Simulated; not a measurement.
# EuSe: Eu vacancy

All numbers are calculated (PBE, collinear spin, no spin-orbit coupling; PAW set soft_2, 420 eV, k-mesh 3×3×3), not measured.

The relaxed host crystal (no gap at this level of theory):

```yaml
crystal:
  lattice:
    - [0.00000, 3.05514, 3.05514]
    - [3.05514, 0.00000, 3.05514]
    - [3.05514, 3.05514, 0.00000]
  atoms:
    - { symbol: Eu, position: [0.50000, 0.50000, 0.50000] }
    - { symbol: Se, position: [0.00000, 0.00000, 0.00000] }
```

Supercell of 16 atoms, rows of the matrix [[0,-2,2],[0,0,2],[-2,0,2]] times the cell vectors; Eu vacancy at (0.500, 0.500, 0.500) in fractions of the cell above. Atoms are relaxed at the host's cell. The cell loses 1 of its 8 Eu, so this is a heavily defective crystal.

Distances from the empty Eu site (Å), by shell of the perfect crystal:

| shell | perfect crystal | relaxed, charge 0 |
| --- | --- | --- |
| 6 Se | 3.06 | 3.12 |

| charge | moment of the cell (μB) | gap of the cell on the mesh (eV) |
| --- | --- | --- |
| 0 | 47.00 | 0.00 |

At charge 0 the unpaired electrons sit on atoms with moments (μB): 7 Eu of 6.55 to 6.67.


Relaxed cell at charge 0:

```
EuSe V_Eu charge 0
1.0
     0.0000    6.1103   -6.1103
     6.1103    6.1103    0.0000
     6.1103    0.0000   -6.1103
Eu Se
7 8
Direct
  0.2500 0.2500 0.2500
  0.7500 0.7500 0.2500
  0.7500 0.2500 0.2500
  0.2500 0.7500 0.7500
  0.2500 0.2500 0.7500
  0.7500 0.7500 0.7500
  0.7500 0.2500 0.7500
  0.9948 0.0052 0.5052
  0.9948 0.4948 0.5052
  0.5000 0.0000 0.5000
  0.5052 0.4948 0.5052
  0.9948 0.0052 0.9948
  0.0000 0.5000 0.0000
  0.5052 0.0052 0.9948
  0.5052 0.4948 0.9948
```

Caveats: 4f shell without a U, which puts 4f levels too near the Fermi level; open f or d shells may hold a state above the lowest; small supercell, so energies and levels can be off by tenths of an eV; the atoms kept the symmetry of the start, so a distorted state could lie lower.

Wall times, where recorded: PBE cell relaxation (2 atoms), 4.5 s; PBE single point (16 atoms), 18 s; PBE relaxation (15 atoms), 45 s. They ran on 8 threads of Arm Neoverse V1. Launch command: `dft run input.yaml --threads 8 --pin off --max-ram 14336MiB --backend cpu --events-out ev --progress --plain --runs-dir out`. Each time covers all that its run computed. The machines were shared, and the program was a development build.
